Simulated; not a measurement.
All numbers below come from an electronic-structure code, DFT PBE, scalar-relativistic, plane waves, PAW. Several structures of ScAl3 were relaxed, and the powder pattern of one of them was computed from 10° to 70° in 2θ (λ = 1.5406 Å; lines under 1 % are left out).

Cu Kα1 powder pattern (kinematic, no thermal factors).
2θ (°) (relative intensity): 23.70 (15), 33.76 (46), 37.89 (76), 41.66 (100), 48.49 (2), 54.66 (2), 60.39 (3), 63.13 (16), 65.81 (46)

**Question.** Which structure gives it?
A.

```cif
data_structure
_symmetry_space_group_name_H-M 'P-3m1'
_symmetry_Int_Tables_number 164
_cell_length_a 4.1210
_cell_length_b 4.1210
_cell_length_c 12.0162
_cell_angle_alpha 90.000
_cell_angle_beta 90.000
_cell_angle_gamma 120.000
_cell_volume 176.73
loop_
_atom_site_label
_atom_site_type_symbol
_atom_site_symmetry_multiplicity
_atom_site_Wyckoff_symbol
_atom_site_fract_x
_atom_site_fract_y
_atom_site_fract_z
_atom_site_occupancy
Sc1 Sc 2 d 0.66667 0.33333 0.91180 1
Al1 Al 2 d 0.33333 0.66667 0.55406 1
Al2 Al 2 d 0.33333 0.66667 0.77726 1
Al3 Al 2 d 0.66667 0.33333 0.67131 1
```

B.

```cif
data_structure
_symmetry_space_group_name_H-M 'Pm-3n'
_symmetry_Int_Tables_number 223
_cell_length_a 5.3058
_cell_length_b 5.3058
_cell_length_c 5.3058
_cell_angle_alpha 90.000
_cell_angle_beta 90.000
_cell_angle_gamma 90.000
_cell_volume 149.36
loop_
_atom_site_label
_atom_site_type_symbol
_atom_site_symmetry_multiplicity
_atom_site_Wyckoff_symbol
_atom_site_fract_x
_atom_site_fract_y
_atom_site_fract_z
_atom_site_occupancy
Sc1 Sc 2 a 0.50000 0.50000 0.50000 1
Al1 Al 6 c 0.50000 0.25000 0.00000 1
```

C.

```cif
data_structure
_symmetry_space_group_name_H-M 'Cmmm'
_symmetry_Int_Tables_number 65
_cell_length_a 5.7334
_cell_length_b 8.2846
_cell_length_c 3.0492
_cell_angle_alpha 90.000
_cell_angle_beta 90.000
_cell_angle_gamma 90.000
_cell_volume 144.83
loop_
_atom_site_label
_atom_site_type_symbol
_atom_site_symmetry_multiplicity
_atom_site_Wyckoff_symbol
_atom_site_fract_x
_atom_site_fract_y
_atom_site_fract_z
_atom_site_occupancy
Sc1 Sc 2 b 0.50000 0.00000 0.00000 1
Al1 Al 2 a 0.00000 0.00000 0.00000 1
Al2 Al 4 f 0.25000 0.75000 0.50000 1
```

D.

```cif
data_structure
_symmetry_space_group_name_H-M 'P6_3/mmc'
_symmetry_Int_Tables_number 194
_cell_length_a 5.8678
_cell_length_b 5.8678
_cell_length_c 4.6861
_cell_angle_alpha 90.000
_cell_angle_beta 90.000
_cell_angle_gamma 120.000
_cell_volume 139.73
loop_
_atom_site_label
_atom_site_type_symbol
_atom_site_symmetry_multiplicity
_atom_site_Wyckoff_symbol
_atom_site_fract_x
_atom_site_fract_y
_atom_site_fract_z
_atom_site_occupancy
Sc1 Sc 2 d 0.66667 0.33333 0.25000 1
Al1 Al 6 h 0.84159 0.15841 0.75000 1
```

**Answer.** B. Its strongest line, at 2θ = 41.66°, has d = λ/(2 sin θ) = 2.166 Å and is the (2 1 1) reflection of the conventional Pm-3n cell with a = 5.306 Å. The others have their strongest lines at 39.2° (A); 36.6° (C); 40.3° (D).

The cells needn't be stable.
